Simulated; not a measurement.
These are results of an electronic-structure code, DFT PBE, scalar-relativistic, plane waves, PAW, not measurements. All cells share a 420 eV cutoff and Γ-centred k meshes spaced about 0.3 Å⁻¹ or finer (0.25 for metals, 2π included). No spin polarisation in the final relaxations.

Temperature and zero-point effects are left out. All come from trial cells, and lower structures may exist.

Question: Order these relaxed structures of HfSi2B4 by energy, lowest first, with the energy over the lowest of them.
1.

```cif
data_structure
_symmetry_space_group_name_H-M 'Cm'
_symmetry_Int_Tables_number 8
_cell_length_a 6.4105
_cell_length_b 4.9190
_cell_length_c 6.1009
_cell_angle_alpha 90.000
_cell_angle_beta 116.111
_cell_angle_gamma 90.000
_cell_volume 172.75
loop_
_atom_site_label
_atom_site_type_symbol
_atom_site_symmetry_multiplicity
_atom_site_Wyckoff_symbol
_atom_site_fract_x
_atom_site_fract_y
_atom_site_fract_z
_atom_site_occupancy
Hf1 Hf 2 a 0.28382 0.50000 0.57372 1
Si1 Si 4 b 0.06008 0.73721 0.07491 1
B1 B 2 a 0.13902 0.00000 0.34775 1
B2 B 4 b 0.21274 0.81010 0.85733 1
B3 B 2 a 0.17376 0.00000 0.61856 1
```

2.

```cif
data_structure
_symmetry_space_group_name_H-M 'P6/mmm'
_symmetry_Int_Tables_number 191
_cell_length_a 3.0410
_cell_length_b 3.0410
_cell_length_c 9.7178
_cell_angle_alpha 90.000
_cell_angle_beta 90.000
_cell_angle_gamma 120.000
_cell_volume 77.82
loop_
_atom_site_label
_atom_site_type_symbol
_atom_site_symmetry_multiplicity
_atom_site_Wyckoff_symbol
_atom_site_fract_x
_atom_site_fract_y
_atom_site_fract_z
_atom_site_occupancy
Hf1 Hf 1 a 0.00000 0.00000 0.00000 1
Si1 Si 2 e 0.00000 0.00000 0.63271 1
B1 B 4 h 0.66667 0.33333 0.18619 1
```

Answer: 2 (0 meV/atom), 1 (32 meV/atom). Forms: 2 P6/mmm; 1 Cm. Counting B or Si atoms around Hf (for each partner element, those within 1.25 times its shortest distance or 1.15 times the sum of covalent radii, where it is the nearest in units of that sum or under 1.3; a plus sign parts groups by distance over the sum of covalent radii): cell 2 has Hf 12+2; cell 1 has Hf 13. Cell 2 holds B–B nets (shortest 1.76 Å); cell 1 holds Si–Si pairs (shortest 2.33 Å) and B–B units of three or more atoms (shortest 1.57 Å). Even the lowest lies +0.04 eV/atom against the elements.

Spin–orbit coupling, which can matter for Hf, is left out. The P6/mmm cell has imaginary phonons, to 189i cm⁻¹ on its k mesh, which in a cell without a gap can be an artefact. Without a clear test, and held by symmetry: Cm. Some candidate types were left out of the draw beforehand, so a known form may be missing.

Time and hardware: 4 of the runs behind this (PBE cell relaxation; inputs of 7 atoms) took 19 s to 4 min of wall time each, on one thread of Intel Xeon Platinum 8259CL (Skylake/Cascade Lake). Launch command: `dft run input.yaml --threads 1 --pin off --max-ram 2560MiB --backend cpu --events-out ev --progress --plain --runs-dir out`. The hosts were shared, and the program was a development build.
